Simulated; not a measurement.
# CoCl2 (R-3m): energies of magnetic orders, part 2 of 2

Which of a few magnetic orders of CoCl2 (R-3m) is lowest at one geometry?

DFT PBE, scalar-relativistic, plane waves, PAW. The steps go on from the part before. The runs add the D3(BJ) dispersion term to the functional named.

### Step 6. Ferromagnetic, larger cell

Input file input.yaml:

```yaml
crystal:
  lattice:
    - [-5.2489008326, -3.0304543086, 9.0e-10]
    - [1.7496336109, -3.0304543086, 9.0e-10]
    - [1.7496336109, 1.0101514379, 5.7648473238]
  atoms:
    - { symbol: Co, position: [0.0, 0.0, 1.0], spin: 3.0 }
    - { symbol: Cl, position: [0.7437411488, 0.0, 2.2312234464] }
    - { symbol: Cl, position: [0.2562588512, 0.0, 0.7687765536] }
    - { symbol: Co, position: [0.5, 0.5, 1.0], spin: 3.0 }
    - { symbol: Cl, position: [1.2437411488, 0.5, 2.2312234464] }
    - { symbol: Cl, position: [0.7562588512, 0.5, 0.7687765536] }
basis:
  ecutwfc: 420
  ecutrho_ratio: 4
kpoints:
  mp_grid: { grid: [6, 8, 6] }
hamiltonian:
  xc: pbe
  dispersion: d3bj
scf:
  occupations: { method: gaussian, width: 0.05 }
  lower_state_search: "off"
output:
  forces: true
  stress: true
  eigenvalues: true
  populations: true
magnetization:
  spin_polarized: true
```

On the command line:

```
dft run input.yaml --threads 2 --pin off --max-ram 5120MiB --backend cpu --events-out ev --progress --plain --runs-dir out
```

Output, shortened:

```text
Warning: RAYON_NUM_THREADS=2 ignored (pool sized by the plan → 2); use --threads N
[...]
Pseudopotentials: kind: paw
Pseudopotential: Co, paw, valence charge 17, recommended cutoff 420 eV (normal), Co.paw
Pseudopotential: Cl, paw, valence charge 7, recommended cutoff 420 eV (normal), Cl.paw
Functional definition: PBE
[...]
Crystal: 6 atoms, lattice volume = 122.265 Å³
Basis set: ecut = 420 eV, 2399 PW (Γ), exchange–correlation on 90×48×90 points (8 copies of the dense FFT grid, shifted against one another)
[...]
WARN: dispersion: an atom stands within reach of a switch of its C6 between two reference coordination numbers of its element: through that C6 alone, e_disp changes by 0.025 eV or more while the distances to its neighbours run over a stretch of 0.05 Å that contains this geometry (sites [...]
  atom   6  Cl     0.00000613     0.00000354     0.00052629
[...]
--- Stress (GPa, compression-positive) ---
        0.009873       0.000232       0.000014
        0.000232       0.009605       0.000008
        0.000015       0.000009       0.004131
  P = ⅓ Tr σ = 0.0079 GPa (0.079 kbar)
--- Band table (eV; the first three rows and the last of 200) ---
[...]
--- Löwdin populations: 6 sites ---
  site symbol       q [e]    m [muB]
     0     Co     16.0082     2.4975
     1     Cl      7.4082     0.2534
     2     Cl      7.4082     0.2534
     3     Co     16.0082     2.4975
     4     Cl      7.4082     0.2534
     5     Cl      7.4082     0.2534
  spilling = 0.005655 (of n_electrons = 62.000000)
```

It took 13 s on 2 threads of AMD EPYC 9R45 (Zen 5), shared host; peak memory 0.91 GiB.

Result: volume 20.378 Å³/atom, pressure 0.01 GPa, mesh gap 0.33 eV, moments in the atoms' spheres Co 2.50; Cl 0.18 μB.

### Step 7. Antiferromagnetic, propagation vector (-1/2, 0, 1)

Changes to input.yaml since step 6:

```diff
@@ -9,3 +9,3 @@
     - { symbol: Cl, position: [0.2562588512, 0.0, 0.7687765536] }
-    - { symbol: Co, position: [0.5, 0.5, 1.0], spin: 3.0 }
+    - { symbol: Co, position: [0.5, 0.5, 1.0], spin: -3.0 }
     - { symbol: Cl, position: [1.2437411488, 0.5, 2.2312234464] }
```

On the command line:

```
dft run input.yaml --threads 2 --pin off --max-ram 5120MiB --backend cpu --events-out ev --progress --plain --runs-dir out
```

Output:

```text
Warning: RAYON_NUM_THREADS=2 ignored (pool sized by the plan → 2); use --threads N
[... 9 set-up lines as earlier in the session ...]
Crystal: 6 atoms, lattice volume = 122.265 Å³
Basis set: ecut = 420 eV, 2399 PW (Γ), exchange–correlation on 90×48×90 points (8 copies of the dense FFT grid, shifted against one another)
Bands: 41, of which v1, the nominal top of the filled ones, is band 31 counted from 1 (30 counted from 0)
[... 1 set-up line as earlier in the session ...]
Space group: P2/m (ITA 10), of the structure as read, at distance tolerance 5.0e-5 Å
Magnetic group: BNS 10.49 (UNI 56), of the structure as read, at distance tolerance 5.0e-5 Å
k-points: 100 of 288
[... 6 set-up lines as earlier in the session ...]
Starting moments: Σ|m| = 6 μB on 2 of 6 sites
Starting magnetic order: antiferromagnet; a translation exchanges its spin sublattices: spin-degenerate at every k-point
[... 2 set-up lines as earlier in the session ...]
the translation (0.5, 0.5, 0) carries every atom to within crystal.symmetry.tolerance of an atom of its element with the starting moment reversed, but both spin channels are solved: the dense FFT box has an odd point count along it
SCF iter   1: F=—  HF=-14600.204783 eV  |F-HF|=—  |Δ(HF+E_count)|=         —  Δρ=2.66e-1 (↑2.66e-1 ↓2.66e-1)  dr2=2.25e2  dr2_m=2.79e1  M=-0.000 μB ∫|m|=0.883 μB  β_m=0.30  ethr=3.10e-3  ⟨swp⟩=7.2  Hψ=33269  notcnv=0  defer=47
preconditioner: auto → Kerker (q_TF=auto, 2.436 Å⁻¹)  [metal: Δε(μ)=0.006 eV  Ē_g=11.610 eV  σ=0.050 eV  W_gap=0.07  n_scr=30 (ndim 8)  ℏωp=22.8 eV  f_vac=0.071  D(μ)=9.93/eV (n_scr^D=126)]
spin=Collinear: Kerker preconditioning applied to the charge; magnetization (m = ρ↑ − ρ↓) channel mixes plain (no charge-response kernel on spin).
SCF iter   2: F=—  HF=-14578.174691 eV  |F-HF|=—  |Δ(HF+E_count)|=    2.20e1  Δρ=8.19e-2 (↑8.19e-2 ↓8.19e-2)  dr2=1.25e1  dr2_m=4.40e-1  M=-0.001 μB ∫|m|=5.646 μB  β_m=0.30  ethr=3.10e-3  ⟨swp⟩=4.0  Hψ=22503  notcnv=0  defer=602
SCF iter   3: F=—  HF=-14575.235084 eV  |F-HF|=—  |Δ(HF+E_count)|=    2.94e0  Δρ=3.76e-2 (↑3.76e-2 ↓3.75e-2)  dr2=3.05e0  dr2_m=6.78e-1  M=0.005 μB ∫|m|=5.146 μB  β_m=0.30  ethr=3.10e-3  ⟨swp⟩=3.2  Hψ=18087  notcnv=0  defer=712
Mixer restart at iter 3: flushing history
spin-set hold released at iteration 3 (the charge has settled, or the pull on large starting moments outlasts its swing): the magnetisation degrees of freedom join the quasi-Newton model from the next iteration; the mixer history was flushed
SCF iter   4: F=—  HF=-14575.012372 eV  |F-HF|=—  |Δ(HF+E_count)|=   2.23e-1  Δρ=2.77e-2 (↑2.61e-2 ↓2.77e-2)  dr2=2.28e0  dr2_m=4.80e-1  M=-0.044 μB ∫|m|=5.006 μB  β_m=0.59  ethr=3.10e-3  ⟨swp⟩=2.1  Hψ=13135  notcnv=0  defer=712
SCF iter   5: F=—  HF=-14575.362742 eV  |F-HF|=—  |Δ(HF+E_count)|=   3.50e-1  Δρ=8.84e-2 (↑4.09e-2 ↓8.84e-2)  dr2=1.21e1  dr2_m=2.28e0  M=1.504 μB ∫|m|=5.567 μB  β_m=0.44  ethr=3.10e-3  ⟨swp⟩=3.2  Hψ=12621  notcnv=0  defer=712  recentre
SCF iter   6: F=—  HF=-14575.712883 eV  |F-HF|=—  |Δ(HF+E_count)|=   3.50e-1  Δρ=1.06e-1 (↑1.06e-1 ↓7.59e-2)  dr2=2.22e1  dr2_m=4.31e0  M=-2.000 μB ∫|m|=5.596 μB  β_m=0.27  ethr=3.10e-3  ⟨swp⟩=2.2  Hψ=13057  notcnv=0  defer=702
SCF iter   7: F=—  HF=-14574.981971 eV  |F-HF|=—  |Δ(HF+E_count)|=   7.31e-1  Δρ=1.53e-2 (↑1.53e-2 ↓1.20e-2)  dr2=4.46e-1  dr2_m=1.02e-1  M=-0.035 μB ∫|m|=5.367 μB  β_m=0.45  ethr=3.10e-3  ⟨swp⟩=2.0  Hψ=11480  notcnv=0  defer=701
SCF iter   8: F=—  HF=-14575.017010 eV  |F-HF|=—  |Δ(HF+E_count)|=   3.50e-2  Δρ=1.19e-2 (↑1.00e-2 ↓1.19e-2)  dr2=2.32e-1  dr2_m=8.31e-2  M=0.017 μB ∫|m|=5.456 μB  β_m=0.70  ethr=7.20e-4  ⟨swp⟩=2.0  Hψ=10539  notcnv=0  defer=697
SCF iter   9: F=—  HF=-14575.060380 eV  |F-HF|=—  |Δ(HF+E_count)|=   4.34e-2  Δρ=5.66e-3 (↑5.66e-3 ↓5.04e-3)  dr2=7.29e-2  dr2_m=1.19e-2  M=0.000 μB ∫|m|=5.522 μB  β_m=0.83  ethr=3.74e-4  ⟨swp⟩=3.0  Hψ=13196  notcnv=0  defer=695
[... 2 lines left out ...]
SCF iter  12: F=—  HF=-14575.063467 eV  |F-HF|=—  |Δ(HF+E_count)|=   3.18e-3  Δρ=1.75e-3 (↑1.75e-3 ↓1.75e-3)  dr2=8.31e-3  dr2_m=7.58e-4  M=0.000 μB ∫|m|=5.568 μB  β_m=0.83  ethr=1.07e-5  ⟨swp⟩=2.0  Hψ=11921  notcnv=0  defer=699
SCF iter  13: F=—  HF=-14575.063924 eV  |F-HF|=—  |Δ(HF+E_count)|=   4.57e-4  Δρ=1.47e-3 (↑1.47e-3 ↓8.30e-4)  dr2=3.38e-3  dr2_m=4.04e-4  M=0.000 μB ∫|m|=5.559 μB  β_m=0.66  ethr=1.07e-5  ⟨swp⟩=2.0  Hψ=13591  notcnv=0  defer=699
SCF iter  14: F=—  HF=-14575.063448 eV  |F-HF|=—  |Δ(HF+E_count)|=   4.76e-4  Δρ=8.40e-4 (↑4.42e-4 ↓8.40e-4)  dr2=1.04e-3  dr2_m=2.32e-4  M=0.000 μB ∫|m|=5.570 μB  β_m=0.73  ethr=5.45e-6  ⟨swp⟩=2.2  Hψ=14496  notcnv=0  defer=693
SCF iter  15: F=—  HF=-14575.063424 eV  |F-HF|=—  |Δ(HF+E_count)|=   2.42e-5  Δρ=2.74e-4 (↑2.74e-4 ↓1.57e-4)  dr2=9.58e-5  dr2_m=2.03e-5  M=0.000 μB ∫|m|=5.567 μB  β_m=0.83  ethr=1.67e-6  ⟨swp⟩=2.0  Hψ=9450  notcnv=0  defer=693
SCF iter  16: F=—  HF=-14575.063482 eV  |F-HF|=—  |Δ(HF+E_count)|=   5.83e-5  Δρ=1.51e-4 (↑1.51e-4 ↓7.47e-5)  dr2=3.34e-5  dr2_m=5.35e-6  M=-0.000 μB ∫|m|=5.570 μB  β_m=0.92  ethr=1.54e-7  ⟨swp⟩=2.0  Hψ=13004  notcnv=0  defer=693
SCF iter  17: F=—  HF=-14575.063493 eV  |F-HF|=—  |Δ(HF+E_count)|=   1.10e-5  Δρ=9.27e-5 (↑9.27e-5 ↓6.00e-5)  dr2=9.16e-6  dr2_m=2.73e-6  M=0.000 μB ∫|m|=5.571 μB  β_m=0.96  ethr=5.39e-8  ⟨swp⟩=2.8  Hψ=13505  notcnv=0  defer=693
SCF iter  18: F=—  HF=-14575.063503 eV  |F-HF|=—  |Δ(HF+E_count)|=   1.00e-5  Δρ=8.37e-5 (↑8.37e-5 ↓4.99e-5)  dr2=1.30e-5  dr2_m=7.14e-7  M=0.000 μB ∫|m|=5.571 μB  β_m=0.98  ethr=1.48e-8  ⟨swp⟩=2.0  Hψ=13707  notcnv=0  defer=693
SCF iter  19: F=—  HF=-14575.063502 eV  |F-HF|=—  |Δ(HF+E_count)|=   1.04e-6  Δρ=1.92e-5 (↑1.92e-5 ↓9.97e-6)  dr2=4.61e-7  dr2_m=1.04e-7  M=-0.000 μB ∫|m|=5.571 μB  β_m=0.99  ethr=1.48e-8  ⟨swp⟩=2.0  Hψ=13099  notcnv=0  defer=693
SCF iter  20: F=—  HF=-14575.063502 eV  |F-HF|=—  |Δ(HF+E_count)|=   2.62e-7  Δρ=1.09e-5 (↑1.09e-5 ↓6.62e-6)  dr2=3.09e-7  dr2_m=1.72e-8  M=-0.000 μB ∫|m|=5.571 μB  β_m=0.99  ethr=7.43e-10  ⟨swp⟩=2.0  Hψ=13573  notcnv=0  defer=693
SCF iter  21: F=-14575.063502 eV  HF=-14575.063502 eV  |F-HF|=7.06e-8  |Δ(HF+E_count)|=   2.88e-9  Δρ=4.94e-6 (↑4.07e-6 ↓4.94e-6)  dr2=7.55e-8  dr2_m=2.66e-9  M=-0.000 μB ∫|m|=5.571 μB  ethr=1.61e-10  ⟨swp⟩=10.8  Hψ=39531  notcnv=0
WARN: dispersion: an atom stands within reach of a switch of its C6 between two reference coordination numbers of its element: through that C6 alone, e_disp changes by 0.025 eV or more while the distances to its neighbours run over a stretch of 0.05 Å that contains this geometry (sites counted from 0 in the run's list of atoms or, in a supercell that it derives, in that cell's: here a list of 6) — site 0 (Co): coordination number 5.102 (about 4.76 to 5.44 with every neighbour 0.05 Å farther or nearer), switch near 5.352 between the references 2.926 (weight 1.00) and 7.779 (weight 0.00), e_disp changing by some 0.05 eV; site 3 (Co): coordination number 5.102 (about 4.76 to 5.44 with every neighbour 0.05 Å farther or nearer), switch near 5.352 between the references 2.926 (weight 1.00) and 7.779 (weight 0.00), e_disp changing by some 0.05 eV; some 0.09 eV in sum. This is how the published method behaves, and the energy and the forces stay consistent. Where you compare this geometry's total energy with another's, compare their components.e_disp too, and, where the geometries are yours to choose, keep both on one side of the switch, which a site's coordination number tells: a relaxation that ends in reach of it can search the other side under relax.adjacent_minimum: search, except where no move that the cell, the constraints and the symmetry allow carries the atom there
SCF 1 converged in 21 iterations: F = -14575.063502 eV  dr2 = 7.55e-8
SCF converged after 21 iterations
Magnetization: -0.0000 μB (31.0000 up, 31.0000 down)
Absolute magnetization: 5.5670 μB (∫|ρ↑−ρ↓|, with the PAW one-centre terms)
Spin contamination: 2.9556 ħ² per cell (⟨S²⟩ above its minimum at these occupations)
Per-site moments (μB) at R_I (Å): [(2.462668541858526, 0.9984227431856972), (-0.055831146276599554, 0.9984227431856972), (-0.05583114627659969, 0.998422743185697), (-2.462697790353461, 0.998422743185697), (0.05584458590201486, 0.9984227431856972), (0.05584458590201469, 0.9984227431856973)]
Free energy (F): -14575.063502 eV
Harris-Foulkes:  -14575.063502 eV  (|F-HF|=7.06e-8)
Internal energy: -14575.063502 eV  (E = F + TS)
E sigma→0 (E₀):  -14575.063502 eV
Fermi energy:    5.966007 eV
--- Per-component energies (eV) ---
  E_band       = -953.336455
  E_kinetic    = 1531.622773
  E_local      = -10754.289136  (includes V_loc(G=0)·N_el)
  E_nonlocal   = 1044.527953
  E_hartree    = 4543.384979
  E_xc         = -738.347881
  E_vxc        = -887.536240  (∫ρ·V_xc dr)
  E_paw        = -5675.324572  (= ΣΔE_a)
  E_vpaw       = -974.410842  (= ΣTr[D̂ρ^β])
  E_aug_tail   = 0.000542  (compensation charges beyond the density's cutoff)
  E_ewald      = -4525.205194
  E_disp       = -1.432965  (pairwise vdW)
  E_smearing   = -0.000000  (= −TS)
  E_closure    = -0.000000  (closes the sum)
  Σ components = -14575.063502   (vs F -14575.063502, Δ=0.00e0)
--- Forces (eV/Å), atoms counted from 1 ---
  atom   1  Co     0.00000000     0.00000000    -0.00000000
  atom   2  Cl     0.01318846     0.00761436    -0.06053788
  atom   3  Cl    -0.01318846    -0.00761436     0.06053788
  atom   4  Co    -0.00000000     0.00000000     0.00000000
  atom   5  Cl     0.01318235     0.00761083    -0.06051338
  atom   6  Cl    -0.01318235    -0.00761083     0.06051338
  max |Σ_I F_I| component: 6.94e-18 eV/Å
--- Stress (GPa, compression-positive) ---
        0.492108       0.295741       0.087548
        0.295741       0.150616       0.050546
        0.087505       0.050521      -0.465582
  P = ⅓ Tr σ = 0.0590 GPa (0.590 kbar)
--- Band table (eV; the first three rows and the last of 200) ---
  k-point 0 ↑: bands = ["-90.7153", "-87.7218", "-54.5074", "-53.7344", "-53.7289", "-51.2494", "-50.9713", "-50.9706", "-10.2510", "-9.2983", "-9.1991", "-9.1008", "-0.1692", "0.1326", "0.7123", "1.3714", "1.5150", "2.4328", "2.5091", "2.5594", "2.7994", "3.0852", "3.8113", "3.8476", "3.8514", "4.0098", "4.0174", "4.8602", "5.0828", "5.3562", "5.8028", "6.1942", "7.4864", "7.6128", "9.9916", "10.5642", "11.3957", "11.8335", "13.6210", "14.5006", "14.5248"]
[... 3 lines left out ...]
--- Löwdin populations: 6 sites ---
  site symbol       q [e]    m [muB]
     0     Co     16.0101     2.4729
     1     Cl      7.4079    -0.0790
     2     Cl      7.4079    -0.0790
     3     Co     16.0101    -2.4730
     4     Cl      7.4079     0.0790
     5     Cl      7.4079     0.0790
  spilling = 0.005615 (of n_electrons = 62.000000)
```

Run time: 17 s. Hardware: 2 threads of AMD EPYC 9R45 (Zen 5), shared host; peak memory 0.9 GiB.

Read off: volume 20.378 Å³/atom, pressure 0.06 GPa, gap on the mesh 0.33 eV, moments in the atoms' spheres Co 2.46, -2.46; Cl -0.06, 0.06 μB.

In this order, neighbours among magnetic atoms: 2 of 6 parallel, 4 of 12 parallel (shell by shell, nearest first).

### Step 8. No spin polarisation

Input file input.yaml:

```yaml
crystal:
  lattice:
    - [1.7496336109, 1.0101514379, 5.7648473238]
    - [-1.7496336109, 1.0101514379, 5.7648473238]
    - [0.0, -2.0203028707, 5.7648473247]
  atoms:
    - { symbol: Co, position: [1.0, 0.0, 0.0] }
    - { symbol: Cl, position: [0.7437411488, 0.7437411488, 0.7437411488] }
    - { symbol: Cl, position: [0.2562588512, 0.2562588512, 0.2562588512] }
basis:
  ecutwfc: 420
  ecutrho_ratio: 4
kpoints:
  mp_grid: { grid: [12, 12, 12] }
hamiltonian:
  xc: pbe
  dispersion: d3bj
scf:
  occupations: { method: gaussian, width: 0.05 }
output:
  forces: true
  stress: true
  eigenvalues: true
```

On the command line:

```
dft run input.yaml --threads 2 --pin off --max-ram 5120MiB --backend cpu --events-out ev --progress --plain --runs-dir out
```

Output, shortened:

```text
Warning: RAYON_NUM_THREADS=2 ignored (pool sized by the plan → 2); use --threads N
[...]
[... 4 set-up lines as earlier in the session ...]
[...]
Crystal: 3 atoms, lattice volume = 61.133 Å³
Basis set: ecut = 420 eV, 1213 PW (Γ), FFT grids on a1−a3, a2−a3, a3, exchange–correlation on 48×48×90 points (8 copies of the dense FFT grid, shifted against one another)
[...]
WARN: dispersion: an atom stands within reach of a switch of its C6 between two reference coordination numbers of its element: through that C6 alone, e_disp changes by 0.025 eV or more while the distances to its neighbours run over a stretch of 0.05 Å that contains this geometry (sites [...]
  atom   1  Co     0.00000000     0.00000000    -0.00000000
  atom   2  Cl     0.00000000    -0.00000000    -0.88215858
  atom   3  Cl     0.00000000     0.00000000     0.88215858
[...]
--- Stress (GPa, compression-positive) ---
       -7.746695       0.000000       0.000000
        0.000000      -7.746695       0.000000
        0.000000       0.000000      -6.997199
  P = ⅓ Tr σ = -7.4969 GPa (-74.969 kbar)
--- Band table (eV; the first three rows and the last of 189) ---
  k-point 0: bands = ["-88.3172", "-51.6362", "-51.6362", "-51.6361", "-10.4668", "-9.4831", "0.1034", "2.0736", "2.0736", "3.6134", "3.6134", "3.7599", "5.1817", "5.1817", "5.5023", "6.6977", "6.6977", "10.0423", "11.4608", "14.5845"]
[...]
```

Wall time 1.8 s (2 threads of AMD EPYC 9R45 (Zen 5), shared host); peak memory 0.52 GiB.

This gives: volume 20.378 Å³/atom, pressure -7.50 GPa, a metal on this mesh.

### Step 9. The orders side by side

Orders of one name are numbered as they were run above.

```
                                               order  above the lowest (meV/atom)  largest moment (μB)  pressure (GPa)  gap on the mesh (eV)  order kept
                                       ferromagnetic                          1.4                 2.50             0.0                  0.33         yes
   antiferromagnetic, propagation vector (0, 0, 3/2)                          0.0                 2.49            -0.1                  0.35         yes
antiferromagnetic, propagation vector (0, -1/2, 1/2)                          7.3                 2.46             0.0                  0.32         yes
  antiferromagnetic, propagation vector (-1/2, 0, 1)                          7.8                 2.46             0.1                  0.33         yes
                                no spin polarisation                        239.7                 0.00            -7.5                  0.00         yes
```

The first row is the run of the earlier session that started with parallel moments (-2429.1836 eV/atom). A larger cell is measured against the parallel state in that same cell where that was run, so that mesh errors cancel.

The work goes on in this order: antiferromagnetic, propagation vector (0, 0, 3/2), the lowest.

### Step 10. Relaxing the chosen order

Input file input.yaml:

```yaml
crystal:
  lattice:
    - [1.7496336109, -1.0101514328, 11.5296946486]
    - [0.0, 2.0203028758, 11.5296946477]
    - [-1.7496336109, -1.0101514328, 11.5296946486]
  atoms:
    - { symbol: Co, position: [0.5, 0.5, -0.5], spin: 2.74 }
    - { symbol: Cl, position: [0.3718705744, 0.3718705744, 0.3718705744] }
    - { symbol: Cl, position: [0.1281294256, 0.1281294256, 0.1281294256] }
    - { symbol: Co, position: [1.0, 1.0, 0.0], spin: -2.74 }
    - { symbol: Cl, position: [0.8718705744, 0.8718705744, 0.8718705744] }
    - { symbol: Cl, position: [0.6281294256, 0.6281294256, 0.6281294256] }
basis:
  ecutwfc: 420
  ecutrho_ratio: 4
kpoints:
  mp_grid: { grid: [12, 12, 12] }
hamiltonian:
  xc: pbe
  dispersion: d3bj
scf:
  occupations: { method: gaussian, width: 0.05 }
  lower_state_search: "off"
output:
  forces: true
  stress: true
  eigenvalues: true
  populations: true
magnetization:
  spin_polarized: true
relax:
  f_tol: 0.01
  max_steps: 30
  cell: { stress_tol: 0.05 }
checkpoint:
  read: start.run
  write: ck
  compress: false
  write_wavefunctions: false
  write_every: 100000
```

It reads its starting density from start.run, saved by an earlier run on this cell.

On the command line:

```
dft run input.yaml --threads 2 --pin off --max-ram 5120MiB --backend cpu --events-out ev --progress --plain --runs-dir out
```

Output, shortened:

```text
Warning: checkpoint.read: spin seed differs: saved 3fa17ce36489…, current 7d792cdbbffb…; the loaded state replaces the seed-built initial guess (but the starting_ns of a DFT+U solve that opens without the state's occupation matrices), so the run may converge into the producing seed's [...]
Warning: RAYON_NUM_THREADS=2 ignored (pool sized by the plan → 2); use --threads N
[...]
[... 4 set-up lines as earlier in the session ...]
[...]
Crystal: 6 atoms, lattice volume = 122.265 Å³
[...]
WARN: dispersion: an atom stands within reach of a switch of its C6 between two reference coordination numbers of its element: through that C6 alone, e_disp changes by 0.025 eV or more while the distances to its neighbours run over a stretch of 0.05 Å that contains this geometry (sites [...]
  atoms:
    - { symbol: Co, position: [0.49999999999999994, 0.5, -0.49999999999999994] }
    - { symbol: Cl, position: [0.3720535824141004, 0.3720535824141004, 0.3720535824141004] }
    - { symbol: Cl, position: [0.1279464170272185, 0.12794641702721854, 0.1279464170272185] }
    - { symbol: Co, position: [1.0, 0.9999999999999998, 0.0] }
    - { symbol: Cl, position: [0.8720535829727817, 0.8720535829727818, 0.8720535829727817] }
    - { symbol: Cl, position: [0.6279464175858996, 0.6279464175858996, 0.6279464175858996] }
--- Löwdin populations: 6 sites ---
  site symbol       q [e]    m [muB]
     0     Co     16.0105     2.4926
     1     Cl      7.4069    -0.2504
     2     Cl      7.4069     0.2504
     3     Co     16.0105    -2.4926
     4     Cl      7.4069     0.2504
     5     Cl      7.4069    -0.2504
  spilling = 0.005665 (of n_electrons = 62.000000)
```

Run time: 55 s. Hardware: 2 threads of AMD EPYC 9R45 (Zen 5), shared host; peak memory 1.4 GiB.

The steps of the relaxation:

```
step  energy from step 1 (meV/atom)  largest force component (eV/Å)  pressure (GPa)  volume (Å³/atom)
   1                            0.0                           0.008           -0.06            20.378
   2                           -0.1                           0.012           -0.03            20.263
   3                           -0.1                           0.003           -0.01            20.276
   4                            0.0                           0.003           -0.01            20.276
```

Step 1 is the start. Step 4 repeats the geometry before it on a plane-wave basis chosen anew for the final cell, which leaves the energy as it was.

This gives: volume 20.276 Å³/atom, pressure -0.01 GPa, gap on the mesh 0.33 eV, moments in the atoms' spheres Co 2.49, -2.49; Cl -0.18, 0.18 μB.

### Step 11. Summary of results

What follows sums up all 2 parts.

| quantity | value |
| --- | --- |
| orders tried | 5 |
| lowest | antiferromagnetic, propagation vector (0, 0, 3/2) |
| largest moment there | 2.49 μB |
| next above it | ferromagnetic, 1.4 meV/atom |
| volume in the chosen order | 20.28 Å³/atom at -0.01 GPa |

What this shows: Of the orders that kept their pattern, the lowest is: antiferromagnetic, propagation vector (0, 0, 3/2). The next lies 1.4 meV/atom higher, too close to settle here. Under stress at this geometry, and so lower once relaxed: no spin polarisation (-7.5 GPa). Only these orders were tried, at zero temperature; the one found in experiment may not be among them.
